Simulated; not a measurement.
CsH3: competing structures

Method: DFT PBE, scalar-relativistic, plane waves, PAW. All cells share a 420 eV cutoff and Γ-centred k meshes spaced at most about 0.3 Å⁻¹ (about 0.25 or finer for metals, 2π included). No spin polarisation.

Energies over the elements count from the elements' standard structures at the same level (H₂ as a molecule), with no fitted energy shifts.

Temperature and zero-point effects are left out. The comparison covers the computed candidates alone. No dispersion correction is applied, so the spacing and binding between layers, chains or molecules are poorly described (P-6m2), and this can change margins and order among such cells. Kohn–Sham gaps at this level usually fall short of measured ones. With hydrogen, zero-point motion can shift formation energies by some tens of meV/atom.

Invented guesses were relaxed alike, and ends that match in structure were merged. ΔE counts from the first row. Coordination counts H atoms around Cs (those within 1.25 times the shortest such distance or 1.15 times the sum of covalent radii; a plus sign parts nearer from farther groups). The ends were matched against large subsets of the Crystallography Open Database and the Materials Project, so a missing match doesn't prove that a structure is unreported.

| # | reached from | type and space group | atoms | Å³/atom | coordination | ΔE (meV/atom) | gap on mesh (eV) | in databases |
| --- | --- | --- | --- | --- | --- | --- | --- | --- |
| 1 | random cell without symmetry | Cm (No. 8) | 4 | 22.2 | Cs 7+6 | 0 | 3.28 | no match |
| 2 | a relaxed cell, shaken at random and relaxed again | P-1 (No. 2) | 8 | 21.8 | Cs 12 | 23 | 2.73 | no match |
| 3 | random cell | P-6m2 (No. 187) | 4 | 77.4 | Cs 2 | 156 | 1.51 | no match |
| 4 | A15 type (Pm-3n) | A15, Pm-3n (No. 223) | 8 | 20.0 | Cs 12 | 1162 | 0.00 | no match |
| 5 | NbGa3 type (I4/mmm) | I4/mmm (No. 139) | 4 | 18.7 | Cs 4+8 | 1190 | 0.00 | no match |
| 6 | anti-Li3N type (P6/mmm) | P6/mmm (No. 191) | 4 | 28.6 | Cs 2+6 | 1289 | 0.00 | no match |
| 7 | random cell | ReO3, Pm-3m (No. 221) | 4 | 32.0 | Cs 6 | 1316 | 0.00 | no match |

The lowest: Space group Cm (No. 8), monoclinic, a = 8.452 Å, b = 5.117 Å, c = 4.962 Å, β = 124.2°. Cs has 7 H at 3.05–3.14 Å and 6 H at 3.44–3.64 Å; around H on its first site lie 1 H at 0.77 Å, 1 H at 2.04 Å and 3 Cs at 3.11–3.14 Å; H on its second site is surrounded by 1 H at 0.77 Å, 1 H at 2.81 Å, 3 H at 3.14–3.17 Å and 6 Cs at 3.44–3.64 Å; around H on its third site lie 1 H at 2.04 Å, 1 H at 2.81 Å and 4 Cs at 3.05–3.08 Å. Its energy over the elements is −0.057 eV/atom. It lies below the elements, which doesn't yet make it stable against other compounds or structures. An observed structure of this formula, if there is one, may be missing.

```cif
data_structure
_symmetry_space_group_name_H-M 'Cm'
_symmetry_Int_Tables_number 8
_cell_length_a 8.4518
_cell_length_b 5.1172
_cell_length_c 4.9618
_cell_angle_alpha 90.000
_cell_angle_beta 124.170
_cell_angle_gamma 90.000
_cell_volume 177.55
loop_
_atom_site_label
_atom_site_type_symbol
_atom_site_symmetry_multiplicity
_atom_site_Wyckoff_symbol
_atom_site_fract_x
_atom_site_fract_y
_atom_site_fract_z
_atom_site_occupancy
Cs1 Cs 2 a 0.30955 0.50000 0.68891 1
H1 H 2 a 0.88150 0.50000 0.10887 1
H2 H 2 a 0.81911 0.50000 0.17718 1
H3 H 2 a 0.05227 0.50000 0.93996 1
```

The second: Space group P-1 (No. 2), triclinic, a = 4.597 Å, b = 4.597 Å, c = 8.303 Å, α = 85.0°, β = 85.1°, γ = 88.6°. Around Cs lie 12 H at 3.09–3.43 Å; H on a site of symmetry -1 is surrounded by 2 H at 2.46 Å, 4 Cs at 3.09–3.12 Å, 2 H at 3.11 Å and 2 H at 3.26 Å; H on a second site of symmetry -1 is surrounded by 2 H at 2.50 Å and 4 Cs at 3.10–3.12 Å; around H on a site of symmetry 1 lie 1 H at 0.77 Å, 1 H at 2.46 Å, 4 Cs at 3.14–3.43 Å, 1 H at 3.14 Å and 1 H at 3.26 Å; 1 more site not described. Counting H atoms around Cs, the first has Cs 7+6 and the second has Cs 12. The first and the second both hold H–H pairs as short as in free H₂ molecules. Cells relaxed within their symmetry can be saddle points. Some structure types and database cells were kept out of the candidates from the start, so a known form may be missing.
